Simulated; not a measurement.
# CoP (Fm-3m): a series of runs

Runs on CoP. Level: PBE. Tasks: single point.

Everything below comes from runs of the program. Logs are shortened: lines on timing, memory, paths and dates and some standing lists are left out, and cuts for length are marked.

## (1) The structure

The structure is cubic, space group Fm-3m (No. 225). The conventional cell has a = 4.622 Å, b = 4.622 Å, c = 4.622 Å, α = 90.00°, β = 90.00°, γ = 90.00°. Co (site symmetry m-3m) is surrounded by 6 P at 2.31 Å. P (site symmetry m-3m) has 6 Co at 2.31 Å as nearest neighbours.

The cell was built by a generator and needn't be a form met in nature.

## (2) Single point, PBE, collinear spin, ferromagnetic start

Contents of input.yaml:

```yaml
crystal:
  lattice:
    - [0.0, 2.31079, 2.31079]
    - [2.31079, 0.0, 2.31079]
    - [2.31079, 2.31079, 0.0]
  atoms:
    - { symbol: Co, position: [0.5, 0.5, 0.5], spin: 1.5 }
    - { symbol: P, position: [0.0, 0.0, 0.0] }
hamiltonian:
  xc: pbe
  pseudopotentials: { kind: paw }
magnetization:
  spin_polarized: true
  initial_magnetization: 1.5
  spin_locking: { lock_magnetization: hard }
kpoints:
  mp_grid: { grid: [8, 8, 8] }
scf:
  occupations: { method: fermi_dirac, width: 0.05 }
  lower_state_search: "off"
output:
  forces: true
  stress: true
  eigenvalues: true
```

Potentials or basis: built-in PAW.

Launch:

```sh
$ dft run input.yaml --threads 2 --pin off --max-ram 5632MiB --backend cpu --events-out ev --progress --plain --runs-dir out
```

What it wrote:

```text
Warning: output.stress: scf.convergence.dr2_threshold = 1e-7 eV (the SCF's general default) is looser than the 2e-10 eV advised for a printed stress (1e-10 eV for each atom of the cell: 2). What an SCF threshold leaves in a stress goes as its square root, and in the free energy as the threshold itself, and one threshold admits the most on a small cell: of the crystals measured, under no hybrid functional and no lock of the moments, on runs that ended without the residual-converged pass, on stresses that held no estimate of that error, the worst erred by over 100 MPa in a component at 1e-7 eV an atom and by under 5 at 1e-10. Set scf.convergence.dr2_threshold to 2e-10 eV or tighter. The threshold is an SCF's pass mark: one that does not reach it within its budget of iterations ends unconverged, or closes short of it on a stop that the run arms, and scf.convergence.dr2_threshold's page says what that costs each kind of run
Warning: RAYON_NUM_THREADS=2 ignored (pool sized by the plan → 2); use --threads N
Engine: dft, aarch64-unknown-linux-gnu
Pseudopotentials: kind: paw
Pseudopotential: Co, paw, valence charge 17, recommended cutoff 420 eV (normal), Co.paw
Pseudopotential: P, paw, valence charge 5, recommended cutoff 420 eV (normal), P.paw
Functional definition: PBE
  parameter kappa = 0.804
  parameter beta = 0.06672455060314922
  exchange = pbe_x(kappa = kappa, mu = beta*pi^2/3)
  correlation = pbe_c(beta = beta)
Crystal: 2 atoms, lattice volume = 24.678 Å³
Basis set: ecut = 420 eV, 531 PW (Γ), exchange–correlation on 48×48×48 points (8 copies of the dense FFT grid, shifted against one another)
Bands: 16, of which v1, the nominal top of the filled ones, is band 11 counted from 1 (10 counted from 0)
Symmetry: 48 space group operations
Space group: Fm-3m (ITA 225), of the structure as read, at distance tolerance 2.9e-5 Å
Magnetic group: BNS 225.116 (UNI 1618), of the structure as read, at distance tolerance 2.9e-5 Å
k-points: 29 of 512
Non-local potential: Co, projectors of the file, l = 0: 3, l = 1: 2, l = 2: 3, l = 3: 1
Non-local potential: P, projectors of the file, l = 0: 2, l = 1: 2, l = 2: 2
PAW form: soft (Blöchl's): semilocal exchange-correlation on the pseudo side does not see the compensation charge
PAW one-centre angular grid: Co, 590 points (default); XC on 64 Gauss nodes
PAW one-centre angular grid: P, 110 points (default); XC on 64 Gauss nodes
Initial density: superposition of atomic densities (chi_scale 0.1, normalization cell)
Starting moments: Σ|m| = 1.5 μB on 1 of 2 sites
Initial wavefunctions: pseudopotential atomic-orbital guess
Functional: x = pbe(κ = 0.804, μ = 0.2195149727645171), c = pbe(β = 0.06672455060314922)
SCF iter   1: F=—  HF=-5881.901566 eV  |F-HF|=—  |Δ(HF+E_count)|=         —  Δρ=5.88e-2 (↑3.33e-2 ↓5.88e-2)  dr2=1.75e0  dr2_m=6.32e-2  M=1.500 μB ∫|m|=1.500 μB  β_m=0.30  ethr=3.10e-3  ⟨swp⟩=5.2  Hψ=4671  notcnv=0
preconditioner: auto → none  [metal: Δε(μ)=0.032 eV  Ē_g=9.314 eV  σ=0.050 eV  W_gap=0.16  n_scr=8 (ndim 8)  ℏωp=28.0 eV  f_vac=0.000  D(μ)=2.08/eV (n_scr^D=26)  sad-step TF]
SCF iter   2: F=—  HF=-5881.740987 eV  |F-HF|=—  |Δ(HF+E_count)|=   1.61e-1  Δρ=2.62e-2 (↑2.62e-2 ↓2.11e-2)  dr2=1.58e-1  dr2_m=1.46e-2  M=1.500 μB ∫|m|=1.501 μB  β_m=0.29  ethr=3.10e-3  ⟨swp⟩=2.2  Hψ=1878  notcnv=0  defer=29
SCF iter   3: F=—  HF=-5881.714560 eV  |F-HF|=—  |Δ(HF+E_count)|=   2.64e-2  Δρ=1.23e-2 (↑1.21e-2 ↓1.23e-2)  dr2=5.20e-2  dr2_m=1.07e-2  M=1.500 μB ∫|m|=1.501 μB  β_m=0.51  ethr=7.20e-4  ⟨swp⟩=2.2  Hψ=1430  notcnv=0  defer=29
SCF iter   4: F=—  HF=-5881.710832 eV  |F-HF|=—  |Δ(HF+E_count)|=   3.73e-3  Δρ=5.00e-3 (↑5.00e-3 ↓2.79e-3)  dr2=3.36e-3  dr2_m=1.32e-3  M=1.500 μB ∫|m|=1.502 μB  β_m=0.63  ethr=2.36e-4  ⟨swp⟩=2.7  Hψ=1505  notcnv=0  defer=29
SCF iter   5: F=—  HF=-5881.711691 eV  |F-HF|=—  |Δ(HF+E_count)|=   8.60e-4  Δρ=1.65e-3 (↑1.65e-3 ↓4.01e-4)  dr2=3.75e-4  dr2_m=1.44e-4  M=1.500 μB ∫|m|=1.503 μB  β_m=0.81  ethr=1.53e-5  ⟨swp⟩=2.7  Hψ=1729  notcnv=0  defer=28
SCF iter   6: F=—  HF=-5881.711775 eV  |F-HF|=—  |Δ(HF+E_count)|=   8.39e-5  Δρ=6.27e-4 (↑1.47e-4 ↓6.27e-4)  dr2=1.03e-4  dr2_m=1.36e-5  M=1.500 μB ∫|m|=1.503 μB  β_m=0.91  ethr=1.70e-6  ⟨swp⟩=2.6  Hψ=1476  notcnv=0  defer=28
SCF iter   7: F=—  HF=-5881.711767 eV  |F-HF|=—  |Δ(HF+E_count)|=   7.79e-6  Δρ=1.34e-4 (↑1.96e-5 ↓1.34e-4)  dr2=3.25e-6  dr2_m=9.65e-7  M=1.500 μB ∫|m|=1.503 μB  β_m=0.84  ethr=4.69e-7  ⟨swp⟩=1.2  Hψ=936  notcnv=0  defer=28
SCF iter   8: F=—  HF=-5881.711780 eV  |F-HF|=—  |Δ(HF+E_count)|=   1.29e-5  Δρ=3.10e-5 (↑3.10e-5 ↓1.25e-5)  dr2=3.93e-7  dr2_m=2.31e-8  M=1.500 μB ∫|m|=1.503 μB  β_m=0.80  ethr=1.48e-8  ⟨swp⟩=2.3  Hψ=1284  notcnv=0  defer=28
SCF iter   9: F=-5881.711780 eV  HF=-5881.711780 eV  |F-HF|=1.91e-11  |Δ(HF+E_count)|=   2.98e-8  Δρ=3.87e-6 (↑2.37e-6 ↓3.87e-6)  dr2=9.31e-10  dr2_m=2.07e-9  M=1.500 μB ∫|m|=1.503 μB  ethr=4.55e-10  ⟨swp⟩=6.5  Hψ=3522  notcnv=0
SCF 1 converged in 9 iterations: F = -5881.711780 eV  dr2 = 9.31e-10
SCF converged after 9 iterations
Stability checked in part: among states of this total moment the steps that led to this state did not find it unstable. No probe was made; neither looks for a lower state of another moment (fixed_total_moment; see scf.lower_state_search)
Magnetization: 1.5000 μB (11.7500 up, 10.2500 down)
Absolute magnetization: 1.5030 μB (∫|ρ↑−ρ↓|, with the PAW one-centre terms)
Spin contamination: 0.0103 ħ² per cell (⟨S²⟩ above its minimum at these occupations)
Per-site moments (μB) at R_I (Å): [(1.205081052287865, 0.9532008750000001), (0.1418272892050721, 0.9532008750000001)]
Free energy (F): -5881.711780 eV
Harris-Foulkes:  -5881.711780 eV  (|F-HF|=1.91e-11)
Internal energy: -5881.694751 eV  (E = F + TS)
E sigma→0 (E₀):  -5881.703266 eV
Entropy (-TS):   -0.017029 eV (-8.515 meV/atom)
Fermi energy:    14.738454 (↑ 15.102234, ↓ 14.374674) eV
--- Per-component energies (eV) ---
  E_band       = -274.869682
  E_kinetic    = 528.191148
  E_local      = -3596.543941  (includes V_loc(G=0)·N_el)
  E_nonlocal   = 491.681547
  E_hartree    = 1535.156053
  E_xc         = -221.568627
  E_vxc        = -267.491084  (∫ρ·V_xc dr)
  E_paw        = -2087.225371  (= ΣΔE_a)
  E_vpaw       = -501.017450  (= ΣTr[D̂ρ^β])
  E_aug_tail   = 0.000070  (compensation charges beyond the density's cutoff)
  E_ewald      = -2531.385629
  E_smearing   = -0.017029  (= −TS)
  E_closure    = -0.000000  (closes the sum)
  Σ components = -5881.711780   (vs F -5881.711780, Δ=0.00e0)
--- Forces (eV/Å), atoms counted from 1 ---
  atom   1  Co     0.00000000    -0.00000000     0.00000000
  atom   2  P     -0.00000000    -0.00000000    -0.00000000
  max |Σ_I F_I| component: 1.15e-28 eV/Å
--- Stress (GPa, compression-positive) ---
        6.586571      -0.000000      -0.000000
        0.000000       6.586571      -0.000000
       -0.000000       0.000000       6.586571
  P = ⅓ Tr σ = 6.5866 GPa (65.866 kbar)
--- Band table (eV; the first three rows and the last of 58) ---
  k-point 0 ↑: bands = ["-81.1036", "-44.4018", "-44.4018", "-44.4018", "0.2922", "11.8363", "11.8363", "11.8363", "11.8763", "11.8763", "16.0658", "16.0658", "16.0658", "24.1852", "24.8147", "24.8147"]
  k-point 1 ↑: bands = ["-81.1033", "-44.4040", "-44.4021", "-44.4021", "0.5892", "11.5060", "11.5567", "11.5567", "11.9634", "11.9634", "15.1024", "16.4695", "16.4695", "23.3604", "24.8301", "24.8301"]
  k-point 2 ↑: bands = ["-81.1029", "-44.4095", "-44.4030", "-44.4030", "1.4511", "10.1765", "10.9610", "10.9610", "12.2715", "12.2715", "13.8770", "17.3219", "17.3219", "21.6527", "23.6097", "23.6097"]
  k-point 28 ↓: bands = ["-79.7286", "-43.0686", "-43.0686", "-43.0643", "4.6712", "9.5648", "9.5648", "10.4954", "14.2355", "14.2447", "14.2447", "14.3356", "14.9912", "23.3490", "24.6325", "24.6325"]
```

Wall time 1.2 s (2 threads of Arm Neoverse V1, shared host); peak memory 0.28 GiB.

Results:

```yaml
Free_energy: -5881.7118 eV
Pressure: 6.6 GPa
Net_moment: 1.50 μB per cell
Absolute_moment: 1.50 μB per cell
Site_moments: Co +1.21; P +0.14 μB
```

Caveat: the total moment is fixed, so each spin has its own Fermi level; a cell with one magnetic atom can't hold antiferromagnetic order, which such compounds often take; the thresholds are loose for stress.

## (3) Single point, PBE, collinear spin, ferromagnetic start

input.yaml, as its differences from that of step 2:

```diff
@@ -6,3 +6,3 @@
   atoms:
-    - { symbol: Co, position: [0.5, 0.5, 0.5], spin: 1.5 }
+    - { symbol: Co, position: [0.5, 0.5, 0.5], spin: 2.0 }
     - { symbol: P, position: [0.0, 0.0, 0.0] }
@@ -13,3 +13,3 @@
   spin_polarized: true
-  initial_magnetization: 1.5
+  initial_magnetization: 2.0
   spin_locking: { lock_magnetization: hard }
@@ -24 +24,5 @@
   eigenvalues: true
+  write_density: true
+  write_potential: true
+  elf: true
+  volumetric_format: npy
```

Potentials or basis: built-in PAW.

Launch:

```sh
$ dft run input.yaml --threads 2 --pin off --max-ram 5632MiB --backend cpu --events-out ev --progress --plain --runs-dir out
```

What it wrote:

```text
Warning: output.stress: scf.convergence.dr2_threshold = 1e-7 eV (the SCF's general default) is looser than the 2e-10 eV advised for a printed stress (1e-10 eV for each atom of the cell: 2). What an SCF threshold leaves in a stress goes as its square root, and in the free energy as the threshold itself, and one threshold admits the most on a small cell: of the crystals measured, under no hybrid functional and no lock of the moments, on runs that ended without the residual-converged pass, on stresses that held no estimate of that error, the worst erred by over 100 MPa in a component at 1e-7 eV an atom and by under 5 at 1e-10. Set scf.convergence.dr2_threshold to 2e-10 eV or tighter. The threshold is an SCF's pass mark: one that does not reach it within its budget of iterations ends unconverged, or closes short of it on a stop that the run arms, and scf.convergence.dr2_threshold's page says what that costs each kind of run
Warning: RAYON_NUM_THREADS=2 ignored (pool sized by the plan → 2); use --threads N
[... 6 set-up lines as earlier in the session ...]
[... 57 lines left out ...]
  Σ components = -5881.465092   (vs F -5881.465092, Δ=0.00e0)
--- Forces (eV/Å), atoms counted from 1 ---
  atom   1  Co     0.00000000     0.00000000     0.00000000
  atom   2  P     -0.00000000     0.00000000    -0.00000000
  max |Σ_I F_I| component: 2.09e-28 eV/Å
--- Stress (GPa, compression-positive) ---
       11.352169       0.000000      -0.000000
        0.000000      11.352169       0.000000
       -0.000000       0.000000      11.352169
  P = ⅓ Tr σ = 11.3522 GPa (113.522 kbar)
--- Band table (eV; the first three rows and the last of 58) ---
  k-point 0 ↑: bands = ["-81.5074", "-44.7959", "-44.7959", "-44.7959", "0.2756", "11.5286", "11.5286", "11.5286", "11.5673", "11.5673", "16.0726", "16.0726", "16.0726", "24.1561", "24.7259", "24.7259"]
  k-point 1 ↑: bands = ["-81.5071", "-44.7981", "-44.7963", "-44.7963", "0.5733", "11.2381", "11.2765", "11.2765", "11.6510", "11.6510", "15.0543", "16.4415", "16.4415", "23.2913", "24.7515", "24.7515"]
  k-point 2 ↑: bands = ["-81.5067", "-44.8035", "-44.7972", "-44.7972", "1.4375", "10.0367", "10.7207", "10.7207", "11.9466", "11.9466", "13.6767", "17.2405", "17.2405", "21.6013", "23.5327", "23.5327"]
  k-point 28 ↓: bands = ["-79.7007", "-43.0406", "-43.0406", "-43.0364", "4.7801", "9.6324", "9.6324", "10.5657", "14.2612", "14.2824", "14.2824", "14.3823", "15.0418", "23.4398", "24.7063", "24.7063"]
```

rho_z.tsv:

```text
# z_ang	rho[e/angstrom^3]	rho_spin[e/angstrom^3]
# format = dft-planar-average/11
# lattice	0.000000000	2.310790000	2.310790000
# lattice	2.310790000	0.000000000	2.310790000
# lattice	2.310790000	2.310790000	0.000000000
# sites	2
# site	27	2.310790000	2.310790000	2.310790000
# site	15	0.000000000	0.000000000	0.000000000
0.000000	3.557109e-1	2.043941e-2
0.136165	3.588344e-1	2.108982e-2
0.272329	3.685337e-1	2.301833e-2
0.408494	3.832520e-1	2.588176e-2
0.544658	4.024623e-1	2.951836e-2
0.680823	4.335974e-1	3.461749e-2
0.816988	4.934915e-1	4.224333e-2
0.953152	6.142819e-1	5.452714e-2
1.089317	8.473343e-1	7.651391e-2
1.225481	1.243811e0	1.157601e-1
1.361646	1.789453e0	1.743418e-1
1.497811	2.315099e0	2.343851e-1
1.633975	2.539490e0	2.608119e-1
1.770140	2.315099e0	2.343851e-1
1.906304	1.789453e0	1.743418e-1
2.042469	1.243811e0	1.157601e-1
2.178634	8.473343e-1	7.651391e-2
2.314798	6.142819e-1	5.452714e-2
2.450963	4.934915e-1	4.224333e-2
2.587128	4.335974e-1	3.461749e-2
2.723292	4.024623e-1	2.951836e-2
2.859457	3.832520e-1	2.588176e-2
2.995621	3.685337e-1	2.301833e-2
3.131786	3.588344e-1	2.108982e-2
```

Run time: 1.5 s. Hardware: 2 threads of Arm Neoverse V1, shared host; peak memory 0.28 GiB.

Results:

| Quantity | Value |
| --- | --- |
| Free energy | -5881.4651 eV |
| Pressure | 11.4 GPa |
| Net moment | 2.00 μB per cell |
| Absolute moment | 2.00 μB per cell |
| Site moments | Co +1.58; P +0.20 μB |

Caveat: the total moment is fixed, so each spin has its own Fermi level; a cell with one magnetic atom can't hold antiferromagnetic order, which such compounds often take; the thresholds are loose for stress.
